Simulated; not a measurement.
All numbers below come from DFT PBE, scalar-relativistic, plane waves, PAW. All cells share a 420 eV cutoff and Γ-centred k meshes spaced at most about 0.3 Å⁻¹ (about 0.25 or finer for metals, 2π included). No spin polarisation.

All energies are static (0 K, no zero-point motion).

Question: Which of these relaxed structures of NaBe2 is the lowest in energy?
A.

```xyz
3
Lattice="2.5416 0.0000 0.0000 -1.2708 2.2011 0.0000 0.0000 0.0000 6.8904" Properties=species:S:1:pos:R:3 pbc="T T T"
Na    0.0000    0.0000    0.0000
Be    0.0000    1.4674    2.5899
Be    1.2708    0.7337    4.3005
```

B.

```xyz
6
Lattice="5.1392 -2.2118 0.0000 5.1392 2.2118 0.0000 0.0000 0.0000 3.8036" Properties=species:S:1:pos:R:3 pbc="T T T"
Na    5.1392   -1.0882    0.9509
Na    5.1392    1.0882    2.8527
Be    7.7982   -0.5524    0.9509
Be    2.4803    0.5524    2.8527
Be    7.7982    0.5524    2.8527
Be    2.4803   -0.5524    0.9509
```

Answer: B. The other, A, lies 0.39 eV/atom higher. Forms: B Cmcm; A P-3m1. Counting all near atoms (those within 1.25 times the shortest distance at each site; a plus sign parts nearer from farther groups): B has Na 12, Be 6+1; A has Na 6+6, Be 3+6. Origin: A, invented; B, invented, then shaken at random and relaxed again. Even the lowest of the cells shown lies +0.28 eV/atom against the elements.

Cells relaxed within their symmetry can be saddle points. Some types were kept out of the candidates beforehand, so the set may lack a known form.
